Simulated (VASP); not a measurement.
# BiS2 (a cell with a defect) in VASP: density of states with PBE

Aim: the density of states of BiS2 (a cell with a defect) with PBE.

All numbers are computed with VASP 6.6.1; they aren't measurements. Logs are shortened: lines on timing, memory, paths and dates and some standing lists are left out, and cuts for length are marked.

## Step 1: Starting point

The cell holds a defect, 3 atoms: a = 4.047 Å, b = 4.035 Å, c = 7.501 Å, α = 104.62°, β = 106.07°, γ = 59.97°.

The cell was built by a generator and needn't be a form met in nature.

## Step 2: Density of states, PBE

Input file POSCAR:

```
BiS2
1.0
    2.0257730000      3.5037110000     -0.0151700000
   -2.0133520000      3.4965400000      0.0358800000
   -0.0948280000     -2.3121770000      7.1353690000
Bi S
1 2
Direct
    0.0047370000      0.0414360000      0.0348080000
    0.3109510000      0.1534440000      0.7555700000
    0.7657730000      0.6957160000      0.2260160000
```

Input file INCAR.step1:

```
ALGO = Normal
EDIFF = 1E-7
ENCUT = 520
GGA = PE
ISIF = 2
ISMEAR = -1
LASPH = True
LCHARG = True
LREAL = False
LWAVE = False
NBANDS = 20
NELM = 100
PREC = Accurate
SIGMA = 0.1
```

Input file KPOINTS.step1:

```
Automatic mesh
0
Gamma
  5 5 3
  0.5 0 0.5
```

Input file INCAR.step2:

```
ALGO = Normal
EDIFF = 1E-7
ENCUT = 520
GGA = PE
ICHARG = 11
ISIF = 2
ISMEAR = -5
LASPH = True
LCHARG = False
LORBIT = 10
LREAL = False
LWAVE = False
NEDOS = 2001
NELM = 100
PREC = Accurate
SIGMA = 0.1
```

Input file KPOINTS.step2:

```
k-points
0
Gamma
  8 8 5
```

Potentials or basis: VASP PAW PBE potentials, release 64 (Bi_d, S).

Run with:

```console
$ cat potpaw_PBE.64/Bi_d/POTCAR potpaw_PBE.64/S/POTCAR > POTCAR
$ cp INCAR.step1 INCAR
$ cp KPOINTS.step1 KPOINTS
$ mpirun -np 1 vasp_std > vasp.out
$ cp INCAR.step2 INCAR
$ cp KPOINTS.step2 KPOINTS
$ mpirun -np 1 vasp_std > vasp.out
```

OUTCAR:

```text
EDIFF = 1E-7
   ENCUT = 520
   GGA = PE
   ICHARG = 11
   ISIF = 2
   ISMEAR = -5
   LASPH = True
   LORBIT = 10
   LREAL = False
   NELM = 100
   PREC = Accurate

 ion  position               nearest neighbor table
   1  0.005  0.041  0.035-   3 2.50   3 2.78   3 2.84   2 2.90   2 2.93
   2  0.311  0.153  0.756-   1 2.90   1 2.93
   3  0.766  0.696  0.226-   1 2.50   1 2.78   1 2.84

  LATTYP: Found a triclinic cell.
 ALAT       =     4.0472184458
 B/A-ratio  =     2.7482183954
 C/A-ratio  =     2.3202472272
 COS(alpha) =     0.0052226024
 COS(beta)  =     0.6409164166
 COS(gamma) =     0.7328494424

  Lattice vectors:

 A1 = (  -2.0257730000,  -3.5037110000,   0.0151700000)
 A2 = (  -6.1597260000,  -5.8230590000,   7.2015890000)
 A3 = (  -3.9567180000,  -4.6952450000,  -7.1050290000)

Analysis of symmetry for initial positions (statically):
=====================================================================
 Subroutine PRICEL returns:
 Original cell was already a primitive cell.

 Routine SETGRP: Setting up the symmetry group for a
 triclinic supercell.

 Subroutine GETGRP returns: Found  1 space group operations
 (whereof  1 operations were pure point group operations)
 out of a pool of  2 trial point group operations.

The static configuration has the point symmetry C_1 .

Analysis of symmetry for dynamics (positions and initial velocities):
=====================================================================
 Subroutine PRICEL returns:
 Original cell was already a primitive cell.

 Routine SETGRP: Setting up the symmetry group for a
 triclinic supercell.

 Subroutine GETGRP returns: Found  1 space group operations
 (whereof  1 operations were pure point group operations)
 out of a pool of  2 trial point group operations.

The dynamic configuration has the point symmetry C_1 .

 Subroutine INISYM returns: Found  1 space group operations
 (whereof  1 operations are pure point group operations),
 and found     1 'primitive' translations

----------------------------------------------------------------------------------------

                                     Primitive cell

  volume of cell :     100.9561

  direct lattice vectors                    reciprocal lattice vectors
     2.025773000  3.503711000 -0.015170000     0.247950104  0.142265931  0.049395711
    -2.013352000  3.496540000  0.035880000    -0.247287747  0.143163275  0.043104853
    -0.094828000 -2.312177000  7.135369000     0.001770628 -0.000417431  0.140035187

  length of vectors
     4.047218446  4.034930684  7.501242937     0.290101336  0.288972285  0.140047003

  position of ions in fractional coordinates (direct lattice)
     0.004737000  0.041436000  0.034808000
     0.310951000  0.153444000  0.755570000
     0.765773000  0.695716000  0.226016000

  ion indices of the primitive-cell ions
   primitive index   ion index
                 1           1
                 2           2
                 3           3

----------------------------------------------------------------------------------------

 KPOINTS: k-points

Automatic generation of k-mesh.
 Grid dimensions read from file:
 generate k-points for:    8    8    5

 Generating k-lattice:

  Cartesian coordinates                     Fractional coordinates (reciprocal lattice)
     0.030993763  0.017783241  0.006174464     0.125000000  0.000000000  0.000000000
    -0.030910968  0.017895409  0.005388107    -0.000000000  0.125000000  0.000000000
     0.000354126 -0.000083486  0.028007037    -0.000000000  0.000000000  0.200000000

  Length of vectors
     0.036262667  0.036121536  0.028009401

  Shift w.r.t. Gamma in fractional coordinates (k-lattice)
     0.000000000  0.000000000  0.000000000

 TETIRR: Found    960 inequivalent tetrahedra from     1920

 Subroutine IBZKPT returns following result:
 ===========================================

 Found    162 irreducible k-points:

 Following reciprocal coordinates:
            Coordinates               Weight
  0.000000  0.000000  0.000000      1.000000
  0.125000  0.000000  0.000000      2.000000
  0.250000  0.000000  0.000000      2.000000
  0.375000  0.000000  0.000000      2.000000
  0.500000  0.000000  0.000000      1.000000
 -0.000000  0.125000  0.000000      2.000000
[... 16 lines left out ...]
  0.125000  0.375000 -0.000000      2.000000
  0.250000  0.375000 -0.000000      2.000000
 [... further k-points ...]
   k-points           NKPTS =    162   k-points in BZ     NKDIM =    162   number of bands    NBANDS=     17
   number of dos      NEDOS =   2001   number of ions     NIONS =      3
   total plane-waves  NPLWV =  50400
   dimension x,y,z NGX =    30 NGY =   30 NGZ =   56
   dimension x,y,z NGXF=    60 NGYF=   60 NGZF=  112
   ions per type =               1   2
   NGX,Y,Z   is equivalent  to a cutoff of  12.32, 12.36, 12.41 a.u.
   NGXF,Y,Z  is equivalent  to a cutoff of  24.65, 24.72, 24.82 a.u.
 SYSTEM =  unknown system
   PREC   = accura    normal or accurate (medium, high low for compatibility)
   ISTART =      0    job   : 0-new  1-cont  2-samecut
   ICHARG =     11    charge: 1-file 2-atom 10-const
   ISPIN  =      1    spin polarized calculation?
   LNONCOLLINEAR =      F non collinear calculations
   LSORBIT =      F    spin-orbit coupling
   LASPH  =      T    aspherical Exc in radial PAW
   ENCUT  =  520.0 eV  38.22 Ry    6.18 a.u.   7.53  7.50 13.95*2*pi/ulx,y,z
   NELM   =    100;   NELMIN=  2; NELMDL=  0     # of ELM steps
   EDIFF  = 0.1E-06   stopping-criterion for ELM
   LREAL  =      F    real-space projection
   EDIFFG = 0.1E-05   stopping-criterion for IOM
   NSW    =      0    number of steps for IOM
   IBRION =     -1    ionic relax: 0-MD 1-quasi-New 2-CG
   NFREE  =      0    steps in history (QN), initial steepest desc. (CG)
   ISIF   =      2    stress and relaxation
   ISYM   =      2    0-nonsym 1-usesym 2-fastsym
   POTIM  = 0.5000    time-step for ionic-motion
   TEBEG  =    0.0;   TEEND  =   0.0 temperature during run
   PSTRESS=    0.0 pullay stress
   NELECT =      27.0000    total number of electrons
   NUPDOWN=      -1.0000    fix difference up-down
   EMIN   =  10.00;   EMAX   =-10.00  energy-range for DOS
   EFERMI =   0.00;   METHOD = LEGACY
   ISMEAR =    -5;   SIGMA  =   0.10  broadening in eV -4-tet -1-fermi 0-gaus
   EFERMI_NEDOS =   21; number of points for ismear=-14 and -15
   IALGO  =     38    algorithm
   IMIX   =      4    mixing-type and parameters
     AMIX     =   0.40;   BMIX     =  1.00
     AMIX_MAG =   1.60;   BMIX_MAG =  1.00
  volume/ion in A,a.u.               =      33.65       227.10
  Fermi-wavevector in a.u.,A,eV,Ry     =   1.054756  1.993200 15.136618  1.112510
  Thomas-Fermi vector in A             =   2.189928
   LORBIT       =     10    0 simple, 1 ext, 2 COOP (PROOUT), +10 PAW based schemes
   GGA     = PE    functional components
   LHFCALC =     F    Hartree Fock is set to
   AEXX    =    0.0000 exact exchange contribution
   IVDW    =     0    specifies the selected vdW correction
   LEPSILON=     F    determine dielectric tensor
   LRPA    =     F    only Hartree local field effects (RPA)
 non-spin polarized calculation
 Fermi weights with tetrahedron method with Bloechl corrections
  energy-cutoff  :      520.00
  volume of cell :      100.96
 maximum number of plane-waves:      2743

 number of electron      27.0000003 magnetization

 Free energy of the ion-electron system (eV)
  ---------------------------------------------------
  ext. energy  EPLUGINS =         0.00000000
  ---------------------------------------------------
  free energy    TOTEN  =       -11.53102708 eV

  energy without entropy =      -11.53102708  energy(sigma->0) =      -11.53102708

 E-fermi :   1.7439     XC(G=0):  -7.9780

 val. band max:        1.7521677815   @ k =   0.1250  -0.0000   0.4000
 cond. band min:       1.7383747781   @ k =   0.2500  -0.3750   0.4000
 fundamental gap:     -0.0137930034
 Fermi energy:         1.7439400481

 k-point     1 :       0.0000    0.0000    0.0000
  band No.  band energies     occupation
      1     -20.8580      2.00000
      2     -20.8291      2.00000
      3     -20.8112      2.00000
      4     -20.8099      2.00000
      5     -20.7906      2.00000
      6     -11.9610      2.00000
[... 9 lines left out ...]
     16       4.6742      0.00000
     17       5.2206      0.00000

 k-point     2 :       0.1250    0.0000    0.0000
  band No.  band energies     occupation
      1     -20.8575      2.00000
      2     -20.8289      2.00000
      3     -20.8101      2.00000
      4     -20.8069      2.00000
      5     -20.7929      2.00000
      6     -11.8214      2.00000
[... 9 lines left out ...]
     16       4.6911      0.00000
     17       5.3318      0.00000

 k-point     3 :       0.2500    0.0000    0.0000
  band No.  band energies     occupation
      1     -20.8598      2.00000
      2     -20.8278      2.00000
      3     -20.8077      2.00000
      4     -20.8004      2.00000
      5     -20.7946      2.00000
      6     -11.4270      2.00000
[... 9 lines left out ...]
     16       5.4586      0.00000
     17       5.7363      0.00000

 k-point     4 :       0.3750    0.0000    0.0000
  band No.  band energies     occupation
      1     -20.8651      2.00000
      2     -20.8276      2.00000
      3     -20.8085      2.00000
      4     -20.7957      2.00000
      5     -20.7871      2.00000
      6     -10.8889      2.00000
[... 9 lines left out ...]
     16       5.7571      0.00000
     17       6.2904      0.00000
[... 343 lines left out ...]
      1     -20.8781      2.00000
      2     -20.8213      2.00000
      3     -20.8020      2.00000
      4     -20.7936      2.00000
      5     -20.7878      2.00000
      6     -10.6788      2.00000
[... 9 lines left out ...]
     16       5.8407      0.00000
     17       6.1452      0.00000

 k-point    23 :       0.1250    0.3750   -0.0000
  band No.  band energies     occupation
      1     -20.8721      2.00000
      2     -20.8172      2.00000
      3     -20.8077      2.00000
      4     -20.7952      2.00000
      5     -20.7927      2.00000
      6     -10.9749      2.00000
[... 9 lines left out ...]
     16       5.3783      0.00000
     17       6.0156      0.00000

 k-point    24 :       0.2500    0.3750   -0.0000
  band No.  band energies     occupation
      1     -20.8670      2.00000
      2     -20.8193      2.00000
      3     -20.8084      2.00000
      4     -20.7972      2.00000
      5     -20.7936      2.00000
      6     -11.0610      2.00000
[... 9 lines left out ...]
     16       5.4569      0.00000
     17       5.9820      0.00000

 [... further k-points ...]
[... 5 lines left out ...]
  --------------------------------------------------------------------------------------
  -------------------------------------------------------------------------------------
  Total       -0.1220905     -1.6368061     -1.8965581     -0.8872756      0.7527410     -0.5988753
  in kB       -1.9375826    -25.9761891    -30.0984671    -14.0811049     11.9460351     -9.5041800
  external PRESSURE =     -19.3374129 kB  Pullay stress =       0.0000000 kB

 VOLUME and BASIS-vectors are now :
 -----------------------------------------------------------------------------
  energy-cutoff  :      520.00
  volume of cell :      100.96
      direct lattice vectors                 reciprocal lattice vectors
     2.025773000  3.503711000 -0.015170000     0.247950104  0.142265931  0.049395711
    -2.013352000  3.496540000  0.035880000    -0.247287747  0.143163275  0.043104853
    -0.094828000 -2.312177000  7.135369000     0.001770628 -0.000417431  0.140035187

 POSITION                                       TOTAL-FORCE (eV/Angst)
 -----------------------------------------------------------------------------------
     -0.07713      0.08100      0.24978         0.473815     -0.344232     -2.262733
      0.24933     -0.12101      5.39206        -0.011820     -0.058687      1.320926
      0.12913      4.59306      1.62605        -0.461995      0.402919      0.941807
 -----------------------------------------------------------------------------------
    total drift:                               -0.000068     -0.003970      0.003189

  FREE ENERGIE OF THE ION-ELECTRON SYSTEM (eV)
  ---------------------------------------------------
  free  energy   TOTEN  =       -11.5310270843 eV

  energy  without entropy=      -11.5310270843  energy(sigma->0) =      -11.53102708

 total charge

# of ion       s       p       d       tot
------------------------------------------
    1        1.580   1.053   9.979  12.612
    2        1.380   2.193   0.000   3.573
    3        1.370   2.298   0.000   3.668
--------------------------------------------------
tot          4.330   5.544   9.979  19.854
```

It took 2.3 min on 1 thread of Intel Xeon Platinum 8559C (Emerald Rapids), shared host; peak memory 0.39 GiB.

Results:

```yaml
Valence_electrons_inside_the_program's_atomic_spheres: Bi 12.61; S 3.57, 3.67
```

Levels at points of the mesh, in eV from the Fermi level:
| k point | band 9 | band 10 | band 11 | band 12 | band 13 | band 14 | band 15 | band 16 | band 17 |
| --- | --- | --- | --- | --- | --- | --- | --- | --- | --- |
| (0.00, 0.00, 0.00) | -2.15 | -1.31 | -0.89 | -0.86 | -0.43 | 0.25 | 2.15 | 2.93 | 3.48 |
| (0.50, 0.00, 0.00) | -3.88 | -2.82 | -2.38 | -0.92 | -0.54 | -0.25 | 2.73 | 4.09 | 4.69 |
| (0.00, 0.50, 0.00) | -3.62 | -2.67 | -2.38 | -1.13 | -0.54 | -0.34 | 2.96 | 4.21 | 4.46 |
| (0.50, 0.50, 0.00) | -4.01 | -2.88 | -2.21 | -0.81 | -0.62 | -0.18 | 2.53 | 3.80 | 4.37 |

States per cell in windows of 1 eV (zero at the Fermi level; states under -8 eV left out):
| from (eV) | total | S2_p | S3_p | Bi1_p | Bi1_s | S3_s | Bi1_d |
| --- | --- | --- | --- | --- | --- | --- | --- |
| -8.0 | 0.07 | 0.00 | 0.00 | 0.00 | 0.03 | 0.01 | 0.00 |
| -7.0 | 0.00 | 0.00 | 0.00 | 0.00 | 0.00 | 0.00 | 0.00 |
| -6.0 | 0.00 | 0.00 | 0.00 | 0.00 | 0.00 | 0.00 | 0.00 |
| -5.0 | 0.00 | 0.00 | 0.00 | 0.00 | 0.00 | 0.00 | 0.00 |
| -4.0 | 2.32 | 0.12 | 0.54 | 0.40 | 0.01 | 0.02 | 0.01 |
| -3.0 | 2.54 | 0.20 | 0.68 | 0.39 | 0.01 | 0.02 | 0.02 |
| -2.0 | 1.37 | 0.25 | 0.32 | 0.12 | 0.01 | 0.01 | 0.01 |
| -1.0 | 4.77 | 1.61 | 0.69 | 0.07 | 0.12 | 0.01 | 0.05 |
| 0.0 | 0.91 | 0.31 | 0.15 | 0.01 | 0.06 | 0.00 | 0.00 |
| 1.0 | 0.00 | 0.00 | 0.00 | 0.00 | 0.00 | 0.00 | 0.00 |
| 2.0 | 1.20 | 0.15 | 0.05 | 0.37 | 0.00 | 0.04 | 0.01 |
| 3.0 | 3.27 | 0.30 | 0.39 | 1.03 | 0.01 | 0.04 | 0.02 |
| 4.0 | 1.53 | 0.13 | 0.23 | 0.49 | 0.01 | 0.01 | 0.01 |
| 5.0 | 0.00 | 0.00 | 0.00 | 0.00 | 0.00 | 0.00 | 0.00 |

Caveat: the k mesh is coarse (spacing up to 0.36 Å⁻¹), so the values aren't converged; spin-orbit coupling is left out, which moves the levels of the heavy elements; tetrahedron occupations give inexact forces and stress in metals.
